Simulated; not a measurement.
Below is a relaxed structure of Hf7Cl. The cell was found from a proposed guess, not taken from experiment.

Computed with DFT PBE, scalar-relativistic, plane waves, PAW. Cutoff 420 eV, Γ-centred mesh, Gaussian smearing, no spin polarisation.

```xyz
8
Lattice="3.2144 0.0000 0.0000 -1.6072 2.7838 0.0000 0.0000 0.0000 19.5426" Properties=species:S:1:pos:R:3 pbc="T T T"
Hf    0.0000    1.8559    2.2177
Hf    1.6072    0.9279   17.3249
Hf    0.0000    0.0000    4.6469
Hf    0.0000    1.8559    7.2473
Hf    0.0000    0.0000   14.8957
Hf    1.6072    0.9279   12.2953
Hf    0.0000    0.0000    9.7713
Cl    0.0000    0.0000    0.0000
```

Formation energies are uncorrected and refer to the elements' standard structures at the same level (Cl₂ as a molecule).

Question: What space group does it have?

Answer: P-3m1 (No. 164). Conventional cell: a = 3.214 Å, c = 19.543 Å. Hf on a site of symmetry 3m has 3 Cl at 2.89 Å and 9 Hf at 3.06–3.21 Å; Hf on a second site of symmetry 3m has 12 Hf at 3.06–3.21 Å; Hf on a third site of symmetry 3m has 12 Hf at 3.13–3.21 Å; Cl is surrounded by 6 Hf at 2.89 Å and 6 Cl at 3.21 Å; 1 more site not described.

Question: What is its formation energy per atom?

Answer: −0.13 eV/atom.

Question: Is it a metal?

Answer: Yes, bands cross the Fermi level on the 12×12×2 mesh.

The last run used a 12×12×2 mesh (in the run's order of axes) for its 8-atom cell and Gaussian smearing of 0.10 eV. Spin–orbit coupling, which can matter for Hf, is left out. The cell is a metal run without spin; a magnetic state may lie lower. With its atoms moved at random it went lower on a coarse mesh, which no converged run confirmed. Another cell of the same search, in P-6m2, lies 30 meV/atom lower, so this cell isn't the stable form at this level.

Cost: 3 of the runs behind this (PBE cell relaxation; inputs of 8 atoms) took 16 s to 2 min of wall time each, on one thread of AMD EPYC 9R45 (Zen 5). Launch command: `dft run input.yaml --threads 1 --pin off --max-ram 2560MiB --backend cpu --events-out ev --progress --plain --runs-dir out`. The hosts were shared, and the program was a development build.
